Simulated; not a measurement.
SnGeTe2 (R3m) at 2 levels of theory

One geometry, relaxed with PBE; plane waves with PAW potentials, scalar-relativistic. No spin polarisation. Gaps are the least over mesh and band path; pressure is positive in compression.

```cif
data_structure
_symmetry_space_group_name_H-M 'P 1'
_symmetry_Int_Tables_number 1
_cell_length_a 7.8045
_cell_length_b 7.8045
_cell_length_c 7.8045
_cell_angle_alpha 32.520
_cell_angle_beta 32.520
_cell_angle_gamma 32.520
_cell_volume 122.17
loop_
_atom_site_label
_atom_site_type_symbol
_atom_site_fract_x
_atom_site_fract_y
_atom_site_fract_z
_atom_site_occupancy
Sn1 Sn 0.50059 0.50059 0.50059 1
Ge1 Ge 0.00066 0.00066 0.00066 1
Te1 Te 0.73306 0.73306 0.73306 1
Te2 Te 0.24469 0.24469 0.24469 1
```

| level | cutoff (eV) | k mesh | gap (eV) | pressure (GPa) |
| --- | --- | --- | --- | --- |
| PBE | 420 | 12×12×12 | 0.44 | 0.0 |

Q: What comes out on the same cell with PBEsol?

A:
```csv
level,cutoff (eV),k mesh,gap (eV),pressure (GPa)
PBEsol,420,12×12×12,0.40,-2.5
```

Spin-orbit coupling matters for the bands of heavy elements and is left out.

The structure comes from a generated guess; another structure or a mixture of phases may lie lower.

Wall time of the runs with 4 atoms in the input, where recorded: PBE single point, 4.2 min; PBEsol single point, 4.4 min; PBE cell relaxation, 6.2 min. They ran on one thread of Intel Xeon Platinum 8488C (Sapphire Rapids). Each time covers all that its run computed. The hosts were shared, and the program was a development build.
